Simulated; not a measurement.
# GaP: one cell under several functionals, part 2 of 2

How much do pressure and electronic structure of GaP hang on the functional? The cell is held and solved under LDA, PBEsol, r²SCAN. Some runs scale the volume too.

Several functionals; a cell built from a prototype (rocksalt type), not taken from measurement. Earlier steps stand in the parts before.

### 7 PBEsol, PAW

Contents of input.yaml:

```yaml
crystal:
  lattice:
    - [0.0, 2.5804676415, 2.5804676415]
    - [2.5804676415, 0.0, 2.5804676415]
    - [2.5804676415, 2.5804676415, 0.0]
  atoms:
    - { symbol: Ga, position: [0.0, 0.0, 0.0] }
    - { symbol: P, position: [0.5, 0.5, 0.5] }
kpoints:
  mp_grid: { grid: [12, 12, 12] }
  band_path:
    path:
      - [0.0, 0.0, 0.0]
      - [0.5, 0.0, 0.5]
      - [0.625, 0.25, 0.625]
      - [0.375, 0.375, 0.75]
      - [0.0, 0.0, 0.0]
      - [0.5, 0.5, 0.5]
      - [0.5, 0.25, 0.75]
      - [0.5, 0.0, 0.5]
    npoints: 5
scf:
  occupations: { method: fermi_dirac, width: 0.05 }
hamiltonian:
  xc: pbesol
  pseudopotentials: { kind: paw }
output:
  forces: true
  stress: true
  eigenvalues: true
  efg: { contact_densities: true }
```

Output (excerpt; [...] marks lines left out):

```text
[...]
Pseudopotentials: kind: paw
Pseudopotential: Ga, paw, valence charge 13, recommended cutoff 420 eV (normal)
Pseudopotential: P, paw, valence charge 5, recommended cutoff 420 eV (normal)
Functional definition: PBEsol
[...]
Crystal: 2 atoms, lattice volume = 34.366 Å³
Basis set: ecut = 420 eV, 645 PW (Γ), exchange–correlation on 50×50×50 points (8 copies of the dense FFT grid, shifted against one another)
Bands: 13, of which v1, the nominal top of the filled ones, is band 9 counted from 1 (8 counted from 0)
Symmetry: 48 space group operations
Space group: Fm-3m (ITA 225), of the structure as read, at distance tolerance 3.3e-5 Å
k-points: 72 of 1728
[...]
SCF iter   1: F=—  HF=-4483.364282 eV  |F-HF|=—  |Δ(HF+E_count)|=         —  Δρ=6.55e-3  dr2=1.94e-2  ethr=1.77e-3  ⟨swp⟩=5.9  Hψ=5905  notcnv=0
[...]
--- Forces (eV/Å), atoms counted from 1 ---
  atom   1  Ga    -0.00000000     0.00000000     0.00000000
  atom   2  P      0.00000000    -0.00000000    -0.00000000
[...]
--- Stress (GPa, compression-positive) ---
       -3.731816       0.000000      -0.000000
        0.000000      -3.731816       0.000000
       -0.000000      -0.000000      -3.731816
  P = ⅓ Tr σ = -3.7318 GPa (-37.318 kbar)
--- PAW observables at the nuclei: V_zz in 10²¹ V/m², potentials from the cell's mean, atoms counted from 1 ---
  atom   1  Ga V_zz =    -0.000000   η = 0.0000   by run symmetry: forbidden
            electrostatic potential = -4132.365234 V   contact ρ = 187054.287577 e/Å³
  atom   2  P  V_zz =    +0.000000   η = 0.0000   by run symmetry: forbidden
            electrostatic potential = -1496.306368 V   contact ρ = 15967.825290 e/Å³
--- Band table (eV; the first three rows and the last of 72) ---
  k-point 0: bands = ["-5.4571", "-5.4571", "-5.4333", "-5.4333", "-5.4333", "-4.0325", "9.1636", "9.1636", "9.1636", "10.5500", "16.1664", "16.1664", "16.1664"]
[...]
```

It took 5.8 s on 1 thread, shared host.

In short: pressure -3.73 GPa; no gap.

### 8 r²SCAN, LAPW

input.yaml, as its differences from that of step 7:

```diff
@@ -24,4 +24,4 @@
 hamiltonian:
-  xc: pbesol
-  pseudopotentials: { kind: paw }
+  xc: r2scan
+  pseudopotentials: { kind: all_electron, lapw: { basis_error: 0.001 } }
 output:
@@ -30,2 +30 @@
   eigenvalues: true
-  efg: { contact_densities: true }
```

Output (excerpt; [...] marks lines left out):

```text
LAPW: plane waves up to 7.568 Å⁻¹, error target 1.0e-3 eV per atom; small_component_spin mean_spin; P in spheres of 1.149 Å, 13 of its electrons in bands, Dirac shells []; Ga in spheres of 1.432 Å, 21 of its electrons in bands, Dirac shells []
[...]
[... 3 set-up lines as earlier in the session ...]
Functional definition: r2SCAN
[...]
Crystal: 2 atoms, lattice volume = 34.366 Å³
Basis set: ecut = 218.19352587206376 eV, 259 PW (Γ), exchange–correlation at level 3
Bands: 21, of which v1, the nominal top of the filled ones, is band 17 counted from 1 (16 counted from 0)
[... 2 set-up lines as earlier in the session ...]
k-points: 72 of 1728
[...]
the basis was enlarged: its passes take 1.5 MiB over the memory plan, 1 of 1 planned eigensolver slots
[...]
SCF iter   8: F=-62221.560232 eV  HF=-62221.560232 eV  |F-HF|=3.17e-9  |Δ(HF+E_count)|=   4.83e-7  Δρ=7.83e-6  dr2=2.11e-8  dr2_τ=4.23e-8  ethr=1.63e-9  ⟨swp⟩=3.0  Hψ=4533  notcnv=0
[...]
NSCF: frozen V_eff on 36 k-points
SCF converged after 8 iterations
Free energy (F): -62221.560232 eV
[...]
E sigma→0 (E₀):  -62221.554073 eV
Entropy (-TS):   -0.012319 eV (-6.160 meV/atom)
Fermi energy:    10.818745 eV
[...]
--- Forces (eV/Å), atoms counted from 1 ---
  atom   1  Ga    -0.00000000     0.00000000     0.00000000
  atom   2  P      0.00000000    -0.00000000     0.00000000
[...]
--- Stress (GPa, compression-positive) ---
       -2.280250       0.000000       0.000000
        0.000000      -2.280250      -0.000000
        0.000000      -0.000000      -2.280250
  P = ⅓ Tr σ = -2.2802 GPa (-22.802 kbar)
--- Band table (eV; the first three rows and the last of 72) ---
[... band rows left out ...]
[...]
```

Wall time 17 s (1 thread, shared host).

This run gives: pressure -2.28 GPa; no gap.

### 9 r²SCAN, PAW

input.yaml, as its differences from that of step 8:

```diff
@@ -25,3 +25,3 @@
   xc: r2scan
-  pseudopotentials: { kind: all_electron, lapw: { basis_error: 0.001 } }
+  pseudopotentials: { kind: paw }
 output:
@@ -30 +30,2 @@
   eigenvalues: true
+  efg: { contact_densities: true }
```

Output (excerpt; [...] marks lines left out):

```text
[...]
[... 1 set-up line as earlier in the session ...]
Pseudopotential: Ga, paw, valence charge 13, recommended cutoff 500 eV (meta_gga)
Pseudopotential: P, paw, valence charge 5, recommended cutoff 500 eV (meta_gga)
[... 1 set-up line as earlier in the session ...]
[...]
Crystal: 2 atoms, lattice volume = 34.366 Å³
Basis set: ecut = 500 eV, 893 PW (Γ), exchange–correlation on 108×108×108 points (64 copies of the dense FFT grid, shifted against one another)
Bands: 13, of which v1, the nominal top of the filled ones, is band 9 counted from 1 (8 counted from 0)
[... 2 set-up lines as earlier in the session ...]
k-points: 72 of 1728
[...]
SCF iter   1: F=—  HF=-4549.459324 eV  |F-HF|=—  |Δ(HF+E_count)|=         —  Δρ=8.24e-3  dr2=1.47e-2  dr2_τ=3.66e-3  ethr=1.77e-3  ⟨swp⟩=6.0  Hψ=6044  notcnv=0
[...]
--- Forces (eV/Å), atoms counted from 1 ---
  atom   1  Ga     0.00000000     0.00000000     0.00000000
  atom   2  P      0.00000000    -0.00000000    -0.00000000
[...]
--- Stress (GPa, compression-positive) ---
       -2.263668       0.000000      -0.000000
       -0.000000      -2.263668      -0.000000
        0.000000      -0.000000      -2.263668
  P = ⅓ Tr σ = -2.2637 GPa (-22.637 kbar)
--- PAW observables at the nuclei: V_zz in 10²¹ V/m², potentials from the cell's mean, atoms counted from 1 ---
  atom   1  Ga V_zz =    -0.000000   η = 0.0000   by run symmetry: forbidden
            electrostatic potential = -4132.926125 V   contact ρ = 187252.159928 e/Å³
  atom   2  P  V_zz =    -0.000000   η = 0.0000   by run symmetry: forbidden
            electrostatic potential = -1496.228132 V   contact ρ = 15998.940987 e/Å³
--- Band table (eV; the first three rows and the last of 72) ---
  k-point 0: bands = ["-6.0591", "-6.0591", "-6.0279", "-6.0279", "-6.0279", "-4.6296", "9.1069", "9.1069", "9.1069", "11.0728", "16.6260", "16.6260", "16.6260"]
[...]
```

Wall time 8.9 s (1 thread, shared host).

In short: pressure -2.26 GPa; no gap.

### 10 r²SCAN, LAPW, volume × 1.04

Contents of input.yaml:

```yaml
crystal:
  lattice:
    - [0.0, 2.6144250573, 2.6144250573]
    - [2.6144250573, 0.0, 2.6144250573]
    - [2.6144250573, 2.6144250573, 0.0]
  atoms:
    - { symbol: Ga, position: [0.0, 0.0, 0.0] }
    - { symbol: P, position: [0.5, 0.5, 0.5] }
kpoints:
  mp_grid: { grid: [12, 12, 12] }
scf:
  occupations: { method: fermi_dirac, width: 0.05 }
hamiltonian:
  xc: r2scan
  pseudopotentials: { kind: all_electron, lapw: { basis_error: 0.001 } }
output:
  forces: true
  stress: true
  eigenvalues: true
```

Output (excerpt; [...] marks lines left out):

```text
LAPW: plane waves up to 7.437 Å⁻¹, error target 1.0e-3 eV per atom; small_component_spin mean_spin; P in spheres of 1.163 Å, 13 of its electrons in bands, Dirac shells []; Ga in spheres of 1.451 Å, 21 of its electrons in bands, Dirac shells []
[...]
[... 4 set-up lines as earlier in the session ...]
[...]
Crystal: 2 atoms, lattice volume = 35.740 Å³
Basis set: ecut = 210.75215239807955 eV, 259 PW (Γ), exchange–correlation at level 3
Bands: 21, of which v1, the nominal top of the filled ones, is band 17 counted from 1 (16 counted from 0)
[... 2 set-up lines as earlier in the session ...]
k-points: 72 of 1728
[...]
the basis was enlarged: its passes take 1.4 MiB over the memory plan, 1 of 1 planned eigensolver slots
[...]
SCF iter   8: F=-62221.526792 eV  HF=-62221.526792 eV  |F-HF|=4.13e-9  |Δ(HF+E_count)|=   5.32e-7  Δρ=7.35e-6  dr2=1.83e-8  dr2_τ=4.13e-8  ethr=1.60e-9  ⟨swp⟩=3.0  Hψ=4557  notcnv=0
[...]
SCF converged after 8 iterations
Free energy (F): -62221.526792 eV
[...]
E sigma→0 (E₀):  -62221.520541 eV
Entropy (-TS):   -0.012502 eV (-6.251 meV/atom)
Fermi energy:    10.193468 eV
[...]
--- Forces (eV/Å), atoms counted from 1 ---
  atom   1  Ga    -0.00000000     0.00000000     0.00000000
  atom   2  P      0.00000000    -0.00000000     0.00000000
[...]
--- Stress (GPa, compression-positive) ---
       -5.390224       0.000000       0.000000
        0.000000      -5.390224      -0.000000
        0.000000      -0.000000      -5.390224
  P = ⅓ Tr σ = -5.3902 GPa (-53.902 kbar)
--- Band table (eV; the first three rows and the last of 72) ---
[... band rows left out ...]
[...]
```

It took 14 s on 1 thread, shared host.

This run gives: pressure -5.39 GPa; no gap.

### 11 r²SCAN, PAW, volume × 1.04

input.yaml, as its differences from that of step 10:

```diff
@@ -14,3 +14,3 @@
   xc: r2scan
-  pseudopotentials: { kind: all_electron, lapw: { basis_error: 0.001 } }
+  pseudopotentials: { kind: paw }
 output:
@@ -19 +19,2 @@
   eigenvalues: true
+  efg: { contact_densities: true }
```

Output (excerpt; [...] marks lines left out):

```text
[...]
[... 4 set-up lines as earlier in the session ...]
[...]
Crystal: 2 atoms, lattice volume = 35.740 Å³
Basis set: ecut = 500 eV, 893 PW (Γ), exchange–correlation on 108×108×108 points (64 copies of the dense FFT grid, shifted against one another)
Bands: 13, of which v1, the nominal top of the filled ones, is band 9 counted from 1 (8 counted from 0)
[... 2 set-up lines as earlier in the session ...]
k-points: 72 of 1728
[...]
SCF iter   1: F=—  HF=-4549.430864 eV  |F-HF|=—  |Δ(HF+E_count)|=         —  Δρ=7.99e-3  dr2=1.51e-2  dr2_τ=2.95e-3  ethr=1.77e-3  ⟨swp⟩=6.0  Hψ=5991  notcnv=0
[...]
--- Forces (eV/Å), atoms counted from 1 ---
  atom   1  Ga     0.00000000     0.00000000     0.00000000
  atom   2  P      0.00000000    -0.00000000     0.00000000
[...]
--- Stress (GPa, compression-positive) ---
       -5.377139       0.000000      -0.000000
        0.000000      -5.377139       0.000000
       -0.000000       0.000000      -5.377139
  P = ⅓ Tr σ = -5.3771 GPa (-53.771 kbar)
--- PAW observables at the nuclei: V_zz in 10²¹ V/m², potentials from the cell's mean, atoms counted from 1 ---
  atom   1  Ga V_zz =    -0.000000   η = 0.0000   by run symmetry: forbidden
            electrostatic potential = -4132.319733 V   contact ρ = 187253.098565 e/Å³
  atom   2  P  V_zz =    +0.000000   η = 0.0000   by run symmetry: forbidden
            electrostatic potential = -1495.556164 V   contact ρ = 15999.469706 e/Å³
--- Band table (eV; the first three rows and the last of 72) ---
  k-point 0: bands = ["-6.5691", "-6.5691", "-6.5410", "-6.5410", "-6.5410", "-4.8507", "8.5562", "8.5562", "8.5562", "10.0972", "16.0968", "16.0968", "16.0968"]
[...]
```

Wall time 6.8 s (1 thread, shared host).

This run gives: pressure -5.38 GPa; no gap.

### 12 Comparison

| run | pressure (GPa) | SCF cycles, all passes |
| --- | --- | --- |
| LDA, LAPW | -5.71 | 8 |
| LDA, PAW | -5.75 | 8 |
| LDA, LAPW, volume × 0.96 | -2.25 | 9 |
| LDA, PAW, volume × 0.96 | -2.30 | 8 |
| PBEsol, LAPW | -3.70 | 8 |
| PBEsol, PAW | -3.73 | 8 |
| r²SCAN, LAPW | -2.28 | 8 |
| r²SCAN, PAW | -2.26 | 7 |
| r²SCAN, LAPW, volume × 1.04 | -5.39 | 8 |
| r²SCAN, PAW, volume × 1.04 | -5.38 | 7 |

### 13 What came out

The summary covers parts 1 to 2.

| quantity | value |
| --- | --- |
| pressure, LDA (LAPW) | -5.71 GPa |
| pressure, PBEsol (LAPW) | -3.70 GPa |
| pressure, r²SCAN (LAPW) | -2.28 GPa |
| pressure, LDA, LAPW, volume × 0.96 | -2.25 GPa |
| pressure, r²SCAN, LAPW, volume × 1.04 | -5.39 GPa |

What this shows: At the same cell the pressure rises in the order LDA (-5.7 GPa) < PBEsol (-3.7 GPa) < r²SCAN (-2.3 GPa) (LAPW): the lower it is, the smaller the cell that the functional wants. Over the pairs set side by side here (LDA, LDA, PBEsol, r²SCAN, r²SCAN), PAW stays within 0.04 GPa of LAPW.
